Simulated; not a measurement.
Structure search for Y2SiF2

Method: DFT PBE, scalar-relativistic, plane waves, PAW. All cells share a 420 eV cutoff and Γ-centred k meshes spaced at most about 0.3 Å⁻¹ (about 0.25 or finer for metals, 2π included). No spin polarisation.

Energies over the elements count from the elements' standard structures at the same level (F₂ as a molecule), with no fitted energy shifts.

All energies are static (0 K, no zero-point motion). Larger cells and other orderings weren't all tried, so the list isn't exhaustive. The k mesh leaves some 4 meV/atom of noise in the energy of each metallic cell. Weakly bound directions are ill-defined at this level, which has no dispersion term (P6_3/mmc, Cmmm, P6/mmm), and this can change margins and order among such cells. Kohn–Sham gaps at this level usually fall short of measured ones.

Invented guesses were relaxed alike, and ends that match in structure were merged. ΔE counts from the first row. Coordination counts F atoms around Si and Y (those within 1.25 times the shortest such distance or 1.15 times the sum of covalent radii; a plus sign parts nearer from farther groups; the shortest distance is added where it is long for a bond). The ends were matched against large subsets of the Crystallography Open Database and the Materials Project, so a missing match doesn't prove that a structure is unreported.

| # | reached from | type and space group | atoms | Å³/atom | coordination | ΔE (meV/atom) | gap on mesh (eV) | in databases |
| --- | --- | --- | --- | --- | --- | --- | --- | --- |
| 1 | random cell | P-3m1 (No. 164) | 5 | 18.9 | Y 1+3, Si 6 from 3.5 Å | 0 | 0.13 | no match |
| 2 | BaB2Ir2 type (I4/mmm) | I4/mmm (No. 139) | 5 | 17.2 | Y 4, Si 8 from 3.7 Å | 7 | 0.00 | no match |
| 3 | EuIn2As2 type (P6_3/mmc) | P6_3/mmc (No. 194) | 10 | 24.5 | Y 3, Si 6 from 3.6 Å | 135 | 0.00 | no match |
| 4 | random cell | P4/mmm (No. 123) | 5 | 29.0 | Y 2, Si 8 from 3.6 Å | 614 | 0.00 | no match |
| 5 | CdN2Cl2 type (Cmmm) | Cmmm (No. 65) | 5 | 28.3 | Y 4, Si 4+2 from 3.9 Å | 677 | 0.00 | no match |
| 6 | random cell | P4mm (No. 99) | 5 | 21.7 | Y 2+2, Si 1 | 734 | 0.00 | no match |
| 7 | random cell | P6/mmm (No. 191) | 5 | 32.3 | Y 6 from 3.5 Å, Si 2 | 2302 | 0.00 | no match |

The lowest: Space group P-3m1 (No. 164), trigonal, a = 4.062 Å, c = 6.611 Å. Around Y lie 1 F at 2.34 Å, 3 F at 2.56 Å and 3 Si at 2.85 Å; around Si lie 6 Y at 2.85 Å; around F lie 1 Y at 2.34 Å, 3 Y at 2.56 Å and 3 F at 2.69 Å. Its energy over the elements is −2.417 eV/atom. A negative formation energy is needed for stability but isn't enough: competing phases decide. An observed structure of this formula, if there is one, may be missing.

```cif
data_structure
_symmetry_space_group_name_H-M 'P-3m1'
_symmetry_Int_Tables_number 164
_cell_length_a 4.0617
_cell_length_b 4.0617
_cell_length_c 6.6110
_cell_angle_alpha 90.000
_cell_angle_beta 90.000
_cell_angle_gamma 120.000
_cell_volume 94.45
loop_
_atom_site_label
_atom_site_type_symbol
_atom_site_symmetry_multiplicity
_atom_site_Wyckoff_symbol
_atom_site_fract_x
_atom_site_fract_y
_atom_site_fract_z
_atom_site_occupancy
Y1 Y 2 d 0.33333 0.66667 0.74426 1
Si1 Si 1 b 0.00000 0.00000 0.50000 1
F1 F 2 d 0.33333 0.66667 0.09893 1
```

The second: Space group I4/mmm (No. 139), tetragonal, a = 3.663 Å, c = 12.822 Å. Y has 4 F at 2.40 Å and 4 Si at 3.07 Å; around Si lie 8 Y at 3.07 Å; F has 4 Y at 2.40 Å and 4 F at 2.59 Å. The shortest distance is 2.34 Å (Y–F) in the first and 2.40 Å (Y–F) in the second. Shaken at random and relaxed again, row 3 came back. Cells without such a test can be saddle points. Some structure types and database cells were kept out of the candidates from the start, so a known form may be missing.
